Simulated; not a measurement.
Computed with DFT PBE, scalar-relativistic, plane waves, PAW, and for the lanthanide a 4f-in-core norm-conserving potential. Settings: cutoff 690 eV, Γ-centred meshes spaced at most about 0.3 Å⁻¹, and about 0.25 Å⁻¹ or finer for metals (2π included), Gaussian smearing. Spin is collinear in cells that carry moments; the others ran without spin or lost their moments.

All energies are static (0 K, no zero-point motion).

**Question.** Order these relaxed structures of TmTaSe4 by energy, lowest first, with the energy over the lowest of them.
A. (parallel moments up to 0.5 μB) Space group P4/mmm (No. 123), tetragonal, a = 4.621 Å, c = 6.665 Å. Tm is surrounded by 8 Se at 2.92 Å; Ta has 8 Se at 2.78 Å; Se has 2 Ta at 2.78 Å, 2 Tm at 2.92 Å, 5 Se at 3.10–3.27 Å and 1 Se at 3.56 Å.
B. (no moments) Space group P6/mmm (No. 191), hexagonal, a = 4.713 Å, c = 6.414 Å. Tm has 2 Ta at 3.21 Å and 12 Se at 3.23 Å; Ta is surrounded by 12 Se at 3.09 Å and 2 Tm at 3.21 Å; Se is surrounded by 3 Se at 2.72 Å, 1 Se at 2.95 Å, 3 Ta at 3.09 Å, 3 Tm at 3.23 Å and 1 Se at 3.47 Å.

**Answer.** A (0 meV/atom), B (756 meV/atom). Counting Se atoms around Ta and Tm (those within 1.25 times the shortest such distance or 1.15 times the sum of covalent radii, 1.27 where that leaves under three): A has Tm 8, Ta 8; B has Tm 12, Ta 12. Both come from invented guesses.

Spin–orbit coupling, which can matter for Ta, is left out. Another magnetic order may lie lower. Cells relaxed within their symmetry can be saddle points. Some structure types and database cells were kept out of the candidates from the start, so a known form may be missing.

The lanthanide is trivalent by construction, without f bands, f moments or other valences.
